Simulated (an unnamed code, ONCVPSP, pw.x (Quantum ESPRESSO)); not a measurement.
# From atom to crystal: ONCV potential for zirconium (Zr)

zirconium, optimised norm-conserving Vanderbilt (ONCV), made with ONCVPSP 4.0.1.1 (patched build) (PBE, scalar-relativistic). Core [Ar] 3d10, reference 4s2 4p6 4d2 5s2. Waves: 4s+5s: rc 2.35 bohr, ncon 5, nbas 8, qcut 4.8 1/bohr, 2 projectors; 4p: rc 2.25 bohr, ncon 4, nbas 7, qcut 5.2 1/bohr, 2 projectors, debl 1.8 Ha; 4d: rc 2.65 bohr, ncon 4, nbas 9, qcut 7.1 1/bohr, 3 projectors, debl 2.5 Ha. Local part: polynomial inside 2.15 bohr (lpopt 5, dvloc0 0 Ha). Core correction: Teter function fitted to the true core (icmod 2), fcfact 0.4.

Atomic tests: cutoffs needed: 13 Ha and 16 Ha (the cutoffs (Ha) at which the residual kinetic energy of the hardest occupied pseudo-wave falls to 1 and 0.1 mHa per electron); ghost test: no bound ghost flagged; no localised positive-energy state flagged; largest excitation error: -10 meV (all-electron minus pseudo) for 4s2 4p6 4d2 5s0, out of 4 test configurations.

Crystal test: bcc Zr in pw.x 7.5, no spin, 13³ k-points, Fermi–Dirac smearing 0.01 Ry, cutoffs 50/200 Ry. The reference is all-electron LAPW (unnamed code) with the same functional, mesh and smearing; V0 and B0 come from Birch–Murnaghan fits to the pressures at five volumes. Errors are pseudo minus all-electron; Δ is the rms difference of the E(V) curves that follow from these fits, minima aligned, over ±6 % about the mean V0. Mesh and smearing are coarse, so the numbers serve the comparison and aren't converged zero-temperature values; the lattice is a test structure that the element need not adopt.

| V (Å³/atom) | P all-electron (GPa) | P pseudo (GPa) |
| --- | --- | --- |
| 21.920 | 4.41 | 4.66 |
| 22.497 | 1.91 | 2.12 |
| 23.074 | -0.34 | -0.17 |
| 23.651 | -2.37 | -2.21 |
| 24.228 | -4.19 | -4.05 |

All-electron: a0 = 3.582 Å (V0 = 22.98 Å³/atom), B0 = 86.4 GPa.

Pseudopotential: mean pressure error (GPa): +0.18; a0 (Å): 3.585; a0 error (%): +0.07; B0 error (%): +0.6; Δ (meV/atom): 0.9.

Problem. At the middle volume, how do free energy and pressure move when the wave cutoff is lowered (ecutrho kept at four times it)?

Solution.

| cutoff (Ry) | shift of F (meV/atom) | shift of P (GPa) |
| --- | --- | --- |
| 22 | +211.0 | -7.52 |
| 30 | +14.6 | -0.54 |
| 40 | +0.8 | +0.02 |

The run at the middle volume (84 k-points, 12 iterations) took about 19 s on one core of a shared host (Neoverse-V2, 96 threads, 742 GiB, load 56).
